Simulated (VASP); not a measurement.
Crystal: MnCl2.

```
Mn Cl
1.0
     0.00000    3.16372    3.16372
     3.16372    0.00000    3.16372
     3.16372    3.16372    0.00000
Mn Cl
1 2
Direct
  0.00000 0.00000 0.00000
  0.25000 0.25000 0.25000
  0.75000 0.75000 0.75000
```

The cell comes from a database or a generator and needn't be the stable form of this composition.

Base run:

```yaml
Program: VASP 6.6.1
Functional: r2SCAN
Potentials_or_basis: VASP PAW PBE potentials, release 64 (Mn_pv, Cl)
Cutoff: 520 eV
k_mesh: 5 × 5 × 5
Occupations: gaussian, width 0.05 eV
Spin: collinear spin, random start
Starting_moments: "[3.69, 0.0, 0.0] μB"
Hubbard_terms: Mn d U = 7 eV
```

Its results: band gap on the k mesh 3.57 eV, indirect (least direct gap 4.42 eV); pressure 2.3 GPa.

The run is repeated on the same cell with these changes: spin from collinear spin, random start to no spin polarisation; further incar settings from ALGO = Normal; EDIFF = 1e-07; NBANDS = 24 to ALGO = Normal; EDIFF = 1e-06. What comes out?

Band gap on the k mesh none (metal or under the smearing width); pressure -5.3 GPa.

Caveats: the PAW data sets were made with another functional, which shifts forces and pressure a little; an odd mesh through Γ misses points on the zone boundary, where band edges often lie (some runs); a cell with one magnetic atom can't hold antiferromagnetic order, which such compounds often take (some runs); an odd number of electrons without spin polarisation forces a metal (some runs); a magnetic or distorted state may lie lower (some runs); U without spin polarisation on a metal has little footing (some runs).

Not every run made on this cell is shown here.

Timing: of two timed runs behind this (r2SCAN+U single point; inputs of 3 atoms), the shorter took 31 s of wall time and the longer 72 s, on one MPI rank of Intel Xeon 6975P-C (Granite Rapids). Launch command: `mpirun -np 1 vasp_std > vasp.out`. The hosts were shared, so the times are rough.
